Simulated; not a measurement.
# Be₂S₃ under compression: one row to predict

It was reached by relaxing an invented guess, and it needn't be the stable form of this composition.

These are results of DFT PBE, scalar-relativistic, plane waves, PAW, not measurements. The final run on the 5-atom cell used 420 eV, a Γ-centred 8×8×4 mesh, 0.02 eV smearing and no spin polarisation.

Space group C2 (No. 5). a = 4.720 Å, b = 5.211 Å, c = 6.519 Å, α = 90.00°, β = 92.63°, γ = 90.00°
| atom | site | symmetry | x | y | z |
| --- | --- | --- | --- | --- | --- |
| Be | 4c | 1 | 0.7237 | 0.2261 | 0.8111 |
| S | 4c | 1 | 0.4074 | 0.0275 | 0.6439 |
| S | 2a | 2 | 0.5000 | 0.4929 | 0.0000 |

The cell was set to several volumes, with shape and atoms relaxed at each where symmetry leaves them free. Pressure is positive in compression, and energies count from the lowest row.

```tsv
row	V (Å³/atom)	P (GPa)	ΔE (meV/atom)	gap on mesh (eV)
1	14.094	9.86	53.2	1.29
2	14.575	?	?	?
3	15.055	4.17	12.0	1.33
4	15.536	1.95	2.9	1.34
5	16.016	-0.02	0.0	1.31
6	16.497	-1.70	2.6	1.20
7	16.977	-3.21	10.0	1.10
8	17.618	-4.99	26.5	1.00
```

Question: Find B = −V·ΔP/ΔV from rows 4 and 6 and from rows 1 and 3, and from the two its slope B′ and its value B0 at zero pressure.

Answer: Rows 4 and 6 give −(15.536 + 16.497)/2 × (-1.70 − (1.95))/(16.497 − 15.536) = 60.8 GPa at a mean pressure of 0.12 GPa. Rows 1 and 3 give −(14.094 + 15.055)/2 × (4.17 − (9.86))/(15.055 − 14.094) = 86.3 GPa at a mean pressure of 7.01 GPa. So B′ = (86.3 − 60.8)/(7.01 − (0.12)) = 3.70 and B0 = 60.8 − 3.70 × (0.12) = 60.4 GPa. A third-order Birch–Murnaghan fit to all the energies gives B0 = 61.2 GPa and B′ = 3.5.

Question: Estimate the pressure and energy of row 2.

Answer: From row 5, V0 = 16.016 × (1 + (-0.02)/60.4) = 16.011 Å³/atom. Murnaghan's form P = (B0/B′)·[(V0/V)^B′ − 1] gives (60.4/3.70) × [(16.011/14.575)^3.70 − 1] = 6.79 GPa; the computed pressure is 6.78 GPa, so the estimate is off by +0.01 GPa. The work of compression from row 3, with the mean of the two pressures, gives ΔE = 12.0 + (6.79 + 4.17)/2 × (15.055 − 14.575)/160.2 × 1000 = 28.4 meV/atom (1 eV/Å³ = 160.2 GPa); the computed value is 28.4 meV/atom.

Question: Fit the gap against pressure through the other rows and estimate it at the computed pressure of row 2.

Answer: Over the 7 rows the mean pressure is 0.8657 GPa and the mean gap is 1.224 eV. The sums of products of deviations are S_xx = 151.3 and S_xy = 2.872, so the slope is 2.872/151.3 = 0.01898 (r = 0.73, rms misfit 0.08 eV). At 6.78 GPa the line gives 1.224 + (0.01898) × (6.78 − 0.8657) = 1.34 eV. The computed value is 1.31 eV, so the line is off by +0.03 eV, no more than the largest miss among the fitted rows (0.11 eV). The rows follow a line poorly: the gap bends, or the lowest transition changes along the series.

Kohn–Sham gaps at this level usually fall short of measured ones. All volumes keep the k mesh of the relaxed cell. A later test with randomly moved atoms came back to the same energy, though modes that don't fit the test's cell weren't probed.

The coordinates pair the 4c sulfurs at a single-bond distance, while the 2a sulfur binds only to beryllium. Be₂S₃ is thus best read as a mixed sulfide–disulfide, with two Be²⁺ balanced by S²⁻ and S₂²⁻, which accounts for the gap without unusual beryllium valence. Energy and pressure vary smoothly with volume, so the equation of state interpolates well and gives no sign of an abrupt rearrangement within this cell.

The gap behaves differently: it peaks at 1.34 eV in row 4 and falls on either side, more strongly on expansion. Probably the disulfide σ* level drops as the S–S bond stretches, whereas compression mainly broadens the bands; band-edge characters would be needed to confirm this. The straight line therefore lands near row 2 partly by accident, since its positive slope has the wrong sign for the compressed side. Nothing here tests whether the compound would resist decomposition into BeS and sulfur.

Wall times with 5 atoms in the input, where recorded: PBE cell relaxation (2 runs), 11 to 34 s each; PBE fixed-volume relaxation (7 runs), 30 to 52 s each. They ran on one thread of Intel Xeon Platinum 8488C (Sapphire Rapids). Launch command: `dft run input.yaml --threads 1 --pin off --max-ram 2560MiB --backend cpu --events-out ev --progress --plain --runs-dir out`. The times give a sense of scale, and aren't a controlled comparison. The hosts were shared, so the times are rough. The program was a development build.
